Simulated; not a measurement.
# LaTe: pressure and energy above zero pressure cell against volume per atom

All results are calculated. Plane-wave density functional theory, PAW datasets, Gaussian smearing 0.05 eV: one cell with all forces under 0.002 eV/angstrom; stress (xx yy zz yz xz xy) and pressure positive in compression; spin moments; energy counted from the lowest of this functional's runs near zero pressure.

Cell of the first row (space group Fm-3m, No. 225):
```
LaTe
1.0
      0.0000     3.2110     3.2110
      3.2110     0.0000     3.2110
      3.2110     3.2110     0.0000
La Te
1 1
Direct
  0.50000 0.50000 0.50000
  0.00000 0.00000 0.00000
```

Settings of every row: functional RPBE; exact exchange fraction 0; fraction rule fixed; exchange screening 0 Å⁻¹; dispersion none; spin treatment none; moment partition spheres; spin axis none; wave cutoff 420 eV; k mesh 6x6x6; SCF start atoms; lower state search light; symmetry use detected.

Atom first moment, atom hubbard u: 0 on all atoms.

Limits: no spin-orbit coupling, which matters for these elements.

```
row  volume per atom (Å³)  pressure (GPa)  energy above zero pressure cell (meV per atom)
  1                33.107            3.23                                           18.42
  2                33.634            2.25                                            9.44
  3                33.821            1.92                                            7.01
  4                34.335               ?                                               ?
  5                35.035               0                                               0
  6                35.736           -0.95                                            2.14
  7                36.437            -1.8                                            8.21
```

Question: what pressure and energy above zero pressure cell should row 4 give?

Worked fit of pressure. Take u = (V_r/V)^(2/3) − 1 with V_r = 34.428 Å³ an atom, which is twice the finite (Eulerian) strain; such expansions in the strain, on which the Birch-Murnaghan equation of state is built, carry the rest volume and the bulk modulus. The shown rows have u = 0.02643, 0.01568, 0.01193, -0.01158, -0.02455, -0.0371. Least squares give pressure = 0.915 + 81.59 × u + 227.1 × u² GPa; a straight line predicts inner rows, each left out in turn, worse (root mean square 0.082 against 0.0011 GPa). All shown rows lie on it to the printed digit. The pressure vanishes at u = -0.0116, or V = 35.04 Å³ an atom, and there the bulk modulus at fixed shape and fractions is B = −V dP/dV = (2/3)(1 + u) dP/du = 50.3 GPa. The withheld row has u = 0.0018, so the fit gives 0.915 + 81.59 × (0.0018) + 227.1 × (0.0018)² = 1.06 GPa.

The calculation gave 1.06 GPa. The fit meets it to the printed digit.

Worked fit of energy above zero pressure cell. Take u = (V_r/V)^(2/3) − 1 with V_r = 34.428 Å³ an atom, which is twice the finite (Eulerian) strain; such expansions in the strain, on which the Birch-Murnaghan equation of state is built, carry the rest volume and the bulk modulus. The shown rows have u = 0.02643, 0.01568, 0.01193, -0.01158, -0.02455, -0.0371. Least squares give energy above zero pressure cell = 1.69 + 293.12 × u + 12768 × u² + 3498 × u³ meV per atom; a parabola predicts inner rows, each left out in turn, worse (root mean square 0.037 against 0.0041 meV per atom). All shown rows lie on it to the printed digit. Its lowest point lies at u = -0.0115, or V = 35.03 Å³ an atom, and the curvature there gives the bulk modulus at fixed shape and fractions, B = (4/9)(1 + u)² E″(u)/V = 50.2 GPa. The withheld row has u = 0.0018, so the fit gives 1.69 + 293.12 × (0.0018) + 12768 × (0.0018)² + 3498 × (0.0018)³ = 2.26 meV per atom.

The calculation gave 2.27 meV per atom. The fit lies 0.01 meV per atom (0.054 % of the column's range) below it, one unit of the last digit.

Run times: 7 timed runs behind this (RPBE single point; inputs of 2 atoms) needed 1.2 s of wall time each, on 4 threads of Arm Neoverse N1. Launch command: `dft run input.yaml --threads 4 --pin off --max-ram 6144MiB --backend cpu --events-out ev --progress --plain --runs-dir out`. The hosts were shared with other jobs. The program was a development build.
